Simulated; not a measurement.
The calculation used an electronic-structure code, DFT PBE, scalar-relativistic, plane waves, PAW. Cutoff 420 eV, Γ-centred meshes of about 0.25 Å⁻¹ or finer for metals and 0.3 Å⁻¹ for insulators (2π included), Gaussian smearing. No spin polarisation.

Temperature and zero-point effects are left out.

Two forms of HPbNO₄ were relaxed alike.

1.

```
H Pb N O
1.0
     6.85877    0.00000    0.00000
     0.00000    4.22865    0.00000
    -3.39101    0.00000    7.27459
H Pb N O
2 2 2 8
Cartesian
  -0.1737 3.1715 3.6904
  3.6414 1.0572 3.5842
  1.1071 1.0572 2.0728
  2.3606 3.1715 5.2018
  -1.3602 3.1715 6.0791
  4.8280 1.0572 1.1954
  0.7313 3.1715 3.2982
  -0.1409 3.1715 6.3217
  -2.2099 3.1715 7.0226
  -1.7847 3.1715 4.8707
  2.7364 1.0572 3.9764
  3.6087 1.0572 0.9529
  5.6777 1.0572 0.2519
  5.2524 1.0572 2.4039
```

2.

```
H Pb N O
1.0
     4.60624    0.00000    0.00000
     0.00000    6.84320    0.00000
    -0.31778    0.00000    6.19828
H Pb N O
2 2 2 8
Direct
  0.00000 0.00000 0.50000
  0.00000 0.00000 0.00000
  0.50000 0.16659 0.75000
  0.50000 0.83341 0.25000
  0.00000 0.74196 0.75000
  0.00000 0.25804 0.25000
  0.20805 0.06773 0.41124
  0.79195 0.93227 0.58876
  0.79195 0.06773 0.08876
  0.20805 0.93227 0.91124
  0.16579 0.66726 0.63006
  0.83421 0.33274 0.36995
  0.83421 0.66726 0.86994
  0.16579 0.33274 0.13006
```

**Question.** Which is lower in energy, and by how much?

**Answer.** Cell 1 is lower, by 282 meV/atom. Cell 1 has space group P2_1/m (No. 11), 15.1 Å³/atom and a gap of 3.07 eV on its mesh; cell 2 has space group P2/c (No. 13), 14.0 Å³/atom and a gap of 0.99 eV. Counting O atoms around H, N and Pb (those within 1.25 times the shortest such distance or 1.15 times the sum of covalent radii; a plus sign parts nearer from farther groups), cell 1 has H 1, Pb 3+3, N 3 and cell 2 has H 2, Pb 4, N 2. In cell 1, H has 1 O at 0.99 Å, 1 O at 2.00 Å, 1 O at 2.63 Å, 1 N at 2.67 Å, 2 O at 2.86 Å and 3 Pb at 2.95 Å; Pb has 3 O at 2.47–2.51 Å, 2 O at 2.73–2.74 Å, 1 O at 2.92 Å, 3 H at 2.95 Å, 2 O at 3.14 Å and 1 N at 3.26 Å; around N lie 3 O at 1.24–1.28 Å, 1 H at 2.67 Å and 1 Pb at 3.26 Å; O on its first site has 1 H at 0.99 Å and 3 Pb at 2.47–2.51 Å; 3 more sites not described. In cell 2, H is surrounded by 2 O at 1.22 Å, 2 N at 2.35 Å, 2 O at 2.52 Å, 2 O at 2.72 Å and 4 Pb at 2.94–3.06 Å; Pb has 2 O at 2.35 Å, 2 O at 2.53 Å, 4 H at 2.94–3.06 Å and 2 O at 3.10 Å; N is surrounded by 2 O at 1.21 Å; O on its first site is surrounded by 1 H at 1.22 Å, 1 N at 1.88 Å, 1 Pb at 2.35 Å, 3 O at 2.44–2.52 Å and 1 Pb at 2.53 Å; 1 more site not described. Both come from trial cells of a structure search, whose lowest cell (P2_1, 14.6 Å³/atom) lies 11 meV/atom below the lower of the two.

No dispersion correction is applied, so the spacing and binding between layers, chains or molecules are poorly described (P2_1/m, P2/c), and this can change margins and order among such cells. These runs have no spin–orbit coupling, which can matter for Pb. Kohn–Sham gaps at this level usually fall short of measured ones. The missing spin–orbit coupling can work the other way here. With hydrogen, zero-point motion can shift such differences by 10 meV/atom or more. With atoms moved at random, cell 1 (by 11 meV/atom) fell into a lower structure. Cell 2 had no clear such test and can be a saddle point. Some types were kept out of the candidates beforehand, so the set may lack a known form.

Wall-clock times, where recorded: PBE phonon run, 6.2 min on 15 threads; PBE cell relaxation (3 runs, 14 atoms), 3.3 to 35 min each on one thread. They ran on Intel Xeon Platinum 8375C (Ice Lake). Launch command of the longest: `dft run input.yaml --threads 1 --pin off --max-ram 2816MiB --backend cpu --events-out ev --progress --plain --runs-dir out`. Each time covers all that its run computed. The hosts were shared with other jobs. The program was a development build.
